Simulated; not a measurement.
6 insulators and semiconductors (one withheld from the table), relaxed with r2SCAN and computed in a PAW code, in order of their electronic dielectric constant. No spin polarisation and no zero-point or thermal motion.

| solid | mean ε∞, r2SCAN | gap, r2SCAN (eV) | gap, HSE06 (eV) | gap, PBE0 (eV) | PBE0 − HSE06 (eV) |
| --- | --- | --- | --- | --- | --- |
| PbF₂ (fluorite) | 3.2 | 4.93 | 5.73 | 6.45 | +0.72 |
| SrZrO₃ (cubic perovskite) | 4.2 | 3.90 | 4.86 | 5.62 | +0.76 |
| ZnO (wurtzite) | 4.4 | 1.24 | 2.53 | 3.22 | +0.69 |
| ZnSe (zincblende) | 6.4 | 1.87 | 2.42 | 3.05 | +0.63 |
| Si (lonsdaleite) | 11.7 | 0.61 | 0.97 | 1.63 | +0.66 |

**Question.** HfO₂ (fluorite) has a = 5.058 Å and an r2SCAN gap of 4.30 eV. Estimate its row.

**Answer.**
```tsv
solid	mean ε∞, r2SCAN	gap, r2SCAN (eV)	gap, HSE06 (eV)	gap, PBE0 (eV)	PBE0 − HSE06 (eV)
HfO2 (fluorite)	4.9	4.30	5.41	6.16	+0.75
```

HSE06 opens the r2SCAN gap by 0.36 to 1.29 eV; the correlation with 1/ε∞ is 0.59, and six solids can't settle a trend.

No spin-orbit coupling is included; it can move band edges with weight on the heavy atoms by tenths of an eV.

The meshes of the hybrids are coarse, so their gaps aren't converged to the digits shown.

Time and hardware: 47 timed runs behind this (inputs of 2 to 5 atoms) took 0.72 s to 4.8 min of wall time each (median 14 s), on 2 to 4 threads of various AMD EPYC, Arm Neoverse and Intel Xeon processors (where recorded), plus one NVIDIA H100 GPU for 2 of the runs. Some hosts were shared, so the times are rough. The program was a development build.
